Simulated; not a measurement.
HgS:

```
Hg S
1.0
     3.64617    0.00000    0.00000
    -1.82308    3.15767    0.00000
     0.00000    0.00000    5.86498
Hg S
1 1
Cartesian
  0.0000 2.1051 0.0000
  1.8231 1.0526 2.9325
```

The cell was built by a generator and needn't be a form met in nature.

* Program: an electronic-structure code
* Task: relaxation of cell and atoms
* Functional: RPBE
* Dispersion: D3(BJ)
* Potentials or basis: built-in PAW
* Cutoff: 420 eV (not typed: the program's choice for these potentials)
* k mesh: 8 × 8 × 5
* Occupations: fermi-dirac, width 0.05 eV
* Spin: no spin polarisation

At the start: volume 33.76 Å³/atom.

Problem. Where does the relaxation end?

Solution. It ends after 14 steps and the volume is 18.02 Å³/atom (-46.6 %); space group P-6m2 (No. 187, to 0.05 Å).

The path:
| step | energy change (eV) | largest force (eV/Å) | volume (Å³) |
| --- | --- | --- | --- |
| 1 | 0.0000 | 0.0000 | 67.53 |
| 2 | -0.7102 | 0.0000 | 58.52 |
| 3 | -1.4850 | 0.0000 | 50.41 |
| 4 | -2.2490 | 0.0000 | 43.32 |
| 5 | -2.8100 | 0.0000 | 37.16 |
| 6 | -2.9657 | 0.0000 | 32.73 |
| 7 | -3.0394 | 0.0000 | 33.03 |
| 8 | -3.1775 | 0.0000 | 32.79 |
| 9 | -3.4387 | 0.0000 | 34.24 |
| 10 | -3.5117 | 0.0000 | 34.87 |
| 11 | -3.5274 | 0.0000 | 36.00 |
| 12 | -3.5276 | 0.0000 | 36.05 |
| 13 | -3.5276 | 0.0000 | 36.04 |
| 14 | -3.5252 | 0.0000 | 36.04 |

Final structure:
```cif
data_structure
_symmetry_space_group_name_H-M 'P 1'
_symmetry_Int_Tables_number 1
_cell_length_a 3.4541
_cell_length_b 3.4541
_cell_length_c 3.4878
_cell_angle_alpha 90.000
_cell_angle_beta 90.000
_cell_angle_gamma 120.000
_cell_volume 36.04
loop_
_atom_site_label
_atom_site_type_symbol
_atom_site_fract_x
_atom_site_fract_y
_atom_site_fract_z
_atom_site_occupancy
Hg1 Hg 0.33333 0.66667 0.00000 1
S1 S 0.66667 0.33333 0.50000 1
```

Caveat: the volume moved by over 15 %; the plane-wave basis is chosen anew once the cell has moved, so the energies of steps on either side of that aren't comparable; the PAW data sets come from PBE, with cores solved anew for the run's functional, which leaves a small shift of forces and pressure.

The RPBE+D3(BJ) cell relaxation behind this (2 atoms in its input) took 13 s (wall time) on 2 threads of Intel Xeon 6975P-C (Granite Rapids), with a peak memory of 0.43 GiB. The command was `dft run input.yaml --threads 2 --pin off --max-ram 5632MiB --backend cpu --events-out ev --progress --plain --runs-dir out`. The host was shared with other jobs. The program was a development build.
